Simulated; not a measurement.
# In2SbAs: a single-point run

Wanted: a converged single-point run for In2SbAs, and a check of what comes out. The structure is shown as the input types it. The cell is built on a prototype (ordering on wurtzite) and needn't be the phase found in nature.

Computed with an electronic-structure code (density functional or hybrid calculation with the settings of its input, plane waves (as first typed), unless a step's input says otherwise).

1 further run of the same task is left out (it didn't finish).

### 1 The structure to begin with

The structure is trigonal, space group P3m1 (No. 156). Conventional cell: a = 4.470 Å, b = 4.470 Å, c = 7.360 Å, α = 90.00°, β = 90.00°, γ = 120.00°. Around As (site symmetry 3m) lie 4 In at 2.65 to 2.71 Å. Around Sb (site symmetry 3m) lie 4 In at 2.79 to 2.84 Å. In (site symmetry 3m) is surrounded by 1 As at 2.65 Å and 3 Sb at 2.79 Å. In (site symmetry 3m) has 3 As at 2.71 Å and 1 Sb at 2.84 Å as nearest neighbours.

Coordinates:

```xyz
4
Lattice="4.4702 0.0000 0.0000 -2.2351 3.8713 0.0000 0.0000 0.0000 7.3600" Properties=species:S:1:pos:R:3 pbc="T T T"
As    2.2351    1.2904    0.0065
Sb    0.0000    2.5809    3.6617
In    2.2351    1.2904    4.7132
In    0.0000    2.5809    0.8186
```

### 2 Input and run

Input file input.yaml:

```yaml
crystal:
  lattice:
    - [4.4701911396, 0.0, 0.0]
    - [-2.2350955698, 3.8712990867, 0.0]
    - [0.0, 0.0, 7.3600104585]
  atoms:
    - { symbol: As, position: [0.6666666667, 0.3333333333, 0.0008839945] }
    - { symbol: Sb, position: [0.3333333333, 0.6666666667, 0.4975098338] }
    - { symbol: In, position: [0.6666666667, 0.3333333333, 0.6403791116] }
    - { symbol: In, position: [0.3333333333, 0.6666666667, 0.1112270602] }
kpoints:
  mp_grid: { grid: [6, 6, 2] }
hamiltonian:
  xc: pbe
scf:
  occupations: { method: fermi_dirac, width: 0.02 }
  n_extra_bands: 5
  mixing: { beta: 0.005 }
  max_iter: 96
output:
  forces: true
  stress: true
  eigenvalues: true
```

On the command line:

```bash
> dft run input.yaml --threads 4 --pin off --max-ram 3686MiB --backend cpu --events-out ev --progress --plain --runs-dir out
```

Q: Will this input give a usable result? If not, why, and what should change?

The program finished normally. Convergence says nothing about whether the input makes sense.

In the input, scf.mixing.beta is 0.005. The risk: mixing too weak. Here it converged all the same; such a setting changes the road, not the converged state.

The test: delete scf.mixing.beta (the default then holds).

Of two timed runs behind this (inputs of 4 atoms), the shorter needed 3.7 s of wall time and the longer 4.2 s, on 4 threads of Arm Neoverse N1. For example: PBE single point, 4.2 s. The hosts were shared, so the times are rough. The program was a development build.
